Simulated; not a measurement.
## Relaxing OsRu

Level of theory: DFT PBE, scalar-relativistic, plane waves, PAW. Cutoff 420 eV, Γ-centred k mesh, Gaussian smearing, no spin polarisation in the final step.

The start puts OsRu on the FeSi (B20) structure type (P2_13, No. 198), with Os in place of Fe, Ru in place of Si, at a guessed volume.

```xyz
8
Lattice="4.7402 0.0000 0.0000 0.0000 4.7402 0.0000 0.0000 0.0000 4.7402" Properties=species:S:1:pos:R:3 pbc="T T T"
Ru    4.0031    4.0031    4.0031
Ru    3.1072    0.7371    1.6330
Ru    1.6330    3.1072    0.7371
Ru    0.7371    1.6330    3.1072
Os    0.6352    0.6352    0.6352
Os    1.7349    4.1050    3.0053
Os    3.0053    1.7349    4.1050
Os    4.1050    3.0053    1.7349
```

Cell and atoms relax at zero pressure; the relaxation can't lower the symmetry of the start. After a coarse first stage the cell is made exact in the group found at 0.06 Å.

Energies over the elements count from the elements' standard structures at the same level, with no empirical corrections.

Problem. Which crystal results?

Solution. It keeps P2_13 (No. 198). The result has the FeSi (B20) structure. Conventional cell: a = 4.886 Å. Ru is coordinated by 7 Os at 2.52–2.64 Å and 6 Ru at 3.01 Å; around Os lie 7 Ru at 2.52–2.64 Å and 6 Os at 3.01 Å.

Space group P2_13 (No. 198). a = 4.886 Å, b = 4.886 Å, c = 4.886 Å, α = 90.00°, β = 90.00°, γ = 90.00°
```
atom site symmetry x y z
  Ru    4a       .3.  0.8498  0.8498  0.8498
  Os    4a       .3.  0.1482  0.1482  0.1482
```

Problem. What are its volume, energy, density and gap?

Solution. The volume per atom is 14.58 Å³. The density is 16.59 g/cm³ and the energy over the elements is 0.42 eV/atom. The gap on the 8×8×8 mesh is 0 eV (a metal).

The final run used a 8×8×8 mesh on its 8-atom cell and 0.10 eV smearing. The k mesh leaves about 4 meV/atom of noise in metals. Spin–orbit coupling is left out. Symmetry constrained the relaxation, so the result can be a saddle point.

Cost: 3 runs of about 2.6 core-minutes in all, on Intel Xeon (Skylake/Cascade Lake) (shared hosts).